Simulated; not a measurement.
Geometry optimisation, DFT PBE-D3(BJ), scalar-relativistic, plane waves, PAW.

Input:

```yaml
crystal:
  lattice:
    - [5.727565, 0.0, 0.0]
    - [2.863782, 4.960217, 0.0]
    - [0.0, 0.0, 17.676537]
  atoms:
    - { symbol: Al, position: [0.1666667, 0.1666667, 0.0565722] }
    - { symbol: Al, position: [0.6666667, 0.1666667, 0.0565722] }
    - { symbol: Al, position: [0.1666667, 0.6666667, 0.0565722] }
    - { symbol: Al, position: [0.6666667, 0.6666667, 0.0565722] }
    - { symbol: Al, position: [-0.1666667, 0.3333333, 0.1888531] }
    - { symbol: Al, position: [0.3333333, 0.3333333, 0.1888531] }
    - { symbol: Al, position: [-0.1666667, 0.8333333, 0.1888531] }
    - { symbol: Al, position: [0.3333333, 0.8333333, 0.1888531] }
    - { symbol: Al, position: [0.0, 0.0, 0.321134] }
    - { symbol: Al, position: [0.5, 0.0, 0.321134] }
    - { symbol: Al, position: [0.0, 0.5, 0.321134] }
    - { symbol: Al, position: [0.5, 0.5, 0.321134] }
    - { symbol: "N", position: [0.1357221, 0.6672505, 0.3935464] }
    - { symbol: H, position: [0.0318629, 0.6123196, 0.4274897] }
    - { symbol: H, position: [0.2395813, 0.7221814, 0.4274897] }
basis:
  ecutwfc: 420.0
kpoints:
  mp_grid: { grid: [4, 4, 1] }
hamiltonian:
  xc: pbe
  dispersion: d3bj
scf:
  occupations: { method: gaussian, width: 0.15 }
  lower_state_search: "off"
relax:
  f_tol: 0.03
  max_steps: 60
  adjacent_minimum: "off"
  constraints: [{ sites: [0, 1, 2, 3] }]
output:
  write_density: true
  write_potential: true
  elf: true
  volumetric_format: npy
```

Run as:

```bash
$ dft run input.yaml --threads 1 --pin off --max-ram 3072MiB --backend cpu --events-out ev --progress --plain --runs-dir out
```

Task: Where does it end, and by what steps?

Result: It converged. Limits of this set-up: coarse k mesh, thin slab, slab without dipole correction, odd electron count without spin. After 9 steps the energy has fallen by 1.185 eV; H14 moved furthest, 1.09 Å.

```json
{"step": "0", "energy less start (eV)": "0.0000", "largest force component (eV/Å)": "1.542", "accepted": "yes"}
{"step": "1", "energy less start (eV)": "-0.3928", "largest force component (eV/Å)": "0.729", "accepted": "yes"}
{"step": "2", "energy less start (eV)": "-0.5364", "largest force component (eV/Å)": "0.770", "accepted": "yes"}
{"step": "3", "energy less start (eV)": "-0.6698", "largest force component (eV/Å)": "0.944", "accepted": "yes"}
{"step": "4", "energy less start (eV)": "-0.7842", "largest force component (eV/Å)": "1.003", "accepted": "yes"}
{"step": "5", "energy less start (eV)": "-0.9545", "largest force component (eV/Å)": "1.112", "accepted": "yes"}
{"step": "6", "energy less start (eV)": "-1.1240", "largest force component (eV/Å)": "0.628", "accepted": "yes"}
{"step": "7", "energy less start (eV)": "-1.1779", "largest force component (eV/Å)": "0.167", "accepted": "yes"}
{"step": "8", "energy less start (eV)": "-1.1834", "largest force component (eV/Å)": "0.080", "accepted": "yes"}
{"step": "9", "energy less start (eV)": "-1.1846", "largest force component (eV/Å)": "0.022", "accepted": "yes"}
```

```xyz
15
Lattice="5.7276 0.0000 0.0000 2.8638 4.9602 0.0000 0.0000 0.0000 17.6765" Properties=species:S:1:pos:R:3
Al 1.432 0.827 1.000
Al 4.296 0.827 1.000
Al 2.864 3.307 1.000
Al 5.728 3.307 1.000
Al 0.008 1.650 3.225
Al 2.838 1.678 3.292
Al 1.401 4.150 3.368
Al 4.262 4.144 3.292
Al 0.035 0.005 5.668
Al 2.769 0.057 5.504
Al 1.448 2.455 5.671
Al 4.488 2.372 5.437
N 2.276 3.653 7.058
H 1.579 4.055 7.698
H 3.021 3.221 7.622
```

The run took 2.1 min on 1 thread of Arm Neoverse V2, on a shared host, peak memory 0.58 GiB.
